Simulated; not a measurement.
Structure: CdSnAs₂, ordered on the zincblende lattice (R3m) with 8 atoms a cell, at its r2SCAN minimum. Space group R3m (No. 160), trigonal; conventional cell a = 4.373 Å, c = 42.236 Å, 29.14 Å³ an atom. Around Cd lie 4 As at 2.58–2.85 Å; around Cd lie 4 As at 2.63 Å; around Sn lie 4 As at 2.53–2.75 Å; around Sn lie 4 As at 2.69–2.72 Å; around As lie 4 Cd at 2.58–2.63 Å; around As lie 1 Sn at 2.53 Å and 3 Cd at 2.63 Å; around As lie 4 Sn at 2.69–2.75 Å; around As lie 3 Sn at 2.72 Å and 1 Cd at 2.85 Å.

```
CELL_PARAMETERS angstrom
2.18631 1.26226 14.07857
-2.18631 1.26226 14.07857
0.00000 -2.52453 14.07857
ATOMIC_POSITIONS crystal
Cd 0.99214 0.99214 0.99214
Cd 0.25009 0.25009 0.25009
Sn 0.50597 0.50597 0.50597
Sn 0.75007 0.75007 0.75007
As 0.31246 0.31246 0.31246
As 0.56578 0.56578 0.56578
As 0.81378 0.81378 0.81378
As 0.05971 0.05971 0.05971
```

The questions ask for values computed with a plane-wave code on this geometry. Values at 0 K without nuclear motion; no magnetic order is allowed, and the phase may be a hypothetical one.

Problem. What gap does PBE give, and where are the band edges?

Solution. With PBE the bands overlap by 0.47 eV (counted from 1, band 64 peaks at L–Γ (0.60 of the way from L) and band 65 bottoms out at F): no gap.

Problem. Estimate the gap with PBE+SOC on 8×8×8.

Solution. With PBE+SOC the bands overlap by 0.44 eV (counted from 1, band 128 peaks at L–Γ (0.60 of the way from L) and band 129 bottoms out at F): no gap.

Problem. What does r2SCAN give for the gap (8×8×8 mesh)?

Solution. r2SCAN gives no gap: the lowest nominally empty band dips 0.41 eV below the top of the last filled one (its bottom at F, the top at L–Γ (0.60 of the way from L)), so the cell is a metal or semimetal at this level.

Problem. What do these levels agree on?

Solution. No level opens a gap, but no hybrid is among them, and semilocal functionals can close a real gap.

Only the levels marked +SOC include spin-orbit coupling.

Where an edge lies off the special points, it is a point of the mesh or the k point where a search put PBE's edge or least direct gap, reused for the other functionals, whose own edges may lie a little apart; PBE's own value is read along its path and can be a few hundredths of an eV high.

Run times: 5 timed runs behind this (inputs of 8 atoms) took 59 s to 3 min of wall time each (median 1.8 min), on 2 threads of AMD EPYC 7R13 (Zen 3), plus one NVIDIA H100 GPU for one of the runs. Among them: PBE band structure, 59 s on 2 threads; r2SCAN single point, 77 s on 2 threads; PBE relaxation, 1.8 min on 2 threads; r2SCAN relaxation, 3 min on 2 threads. Launch command of the longest: `dft run input.yaml --threads 2 --pin off --max-ram 20275MiB --backend cpu --events-out ev --progress --plain --runs-dir out`. Each time covers all that its run computed. The hosts were shared, and the program was a development build.
